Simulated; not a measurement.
All numbers below come from DFT PBE, scalar-relativistic, plane waves, PAW. All cells share a 420 eV cutoff and Γ-centred k meshes spaced at most about 0.3 Å⁻¹ (about 0.25 or finer for metals, 2π included). No spin polarisation.

Each guess is relaxed in cell and atoms at zero pressure, on a coarse mesh first where it starts far from rest and then on a converged one. The steps can't lower the symmetry of the start, but it can rise. Energies are static (0 K, no zero-point motion).

Two unrelaxed guesses for Zn₄SO₃:

A.

```
Zn S O
1.0
     3.38220    0.00000    0.00000
     0.00000    3.38220    0.00000
     0.00000    0.00000    9.56630
Zn S O
4 1 3
Direct
  0.50000 0.00000 0.62500
  0.00000 0.50000 0.87500
  0.50000 0.00000 0.12500
  0.00000 0.50000 0.37500
  0.50000 0.50000 0.50000
  0.00000 0.00000 0.75000
  0.50000 0.50000 0.00000
  0.00000 0.00000 0.25000
```

B.

```
Zn S O
1.0
     3.38220    0.00000    0.00000
     0.00000    3.38220    0.00000
     0.00000    0.00000    9.56630
Zn S O
4 1 3
Direct
  0.00000 0.00000 0.75000
  0.50000 0.50000 0.00000
  0.00000 0.00000 0.25000
  0.50000 0.50000 0.50000
  0.00000 0.00000 0.50000
  0.00000 0.00000 0.00000
  0.50000 0.50000 0.25000
  0.50000 0.50000 0.75000
```

Question: Where do they end, and which end is lower?

Answer: A ends lower, by 246 meV/atom. A: P-4m2 at 13.7 Å³/atom → P-4m2 at 14.0 Å³/atom; B: P4/mmm at 13.7 Å³/atom → P4/mmm at 12.0 Å³/atom. Counting O or S atoms around Zn (for each partner element, those within 1.25 times its shortest distance or 1.15 times the sum of covalent radii, where it is the nearest in units of that sum or under 1.3; a plus sign parts groups by distance over the sum of covalent radii; a slash parts the counts of unlike sites), the end of A has Zn 4 and the end of B has Zn 2+4/4+2. End of A. Conventional cell: a = 3.459 Å, c = 9.351 Å. Around Zn on its first site lie 4 O at 2.02 Å; around S lie 4 Zn at 2.29 Å; O on a site of symmetry 2mm is surrounded by 4 Zn at 2.02–2.04 Å; 2 more sites not described. End of B. Conventional cell: a = 3.324 Å, c = 8.692 Å. Zn on a site of symmetry 4mm is surrounded by 1 O at 1.96 Å, 4 O at 2.35 Å and 1 S at 2.38 Å; S is surrounded by 6 Zn at 2.35–2.38 Å; O on a site of symmetry 4/mmm is surrounded by 2 Zn at 1.96 Å and 4 Zn at 2.35 Å; 3 more sites not described.

Cells without such a test can be saddle points. Shaken at random and relaxed again, the end of A came back.
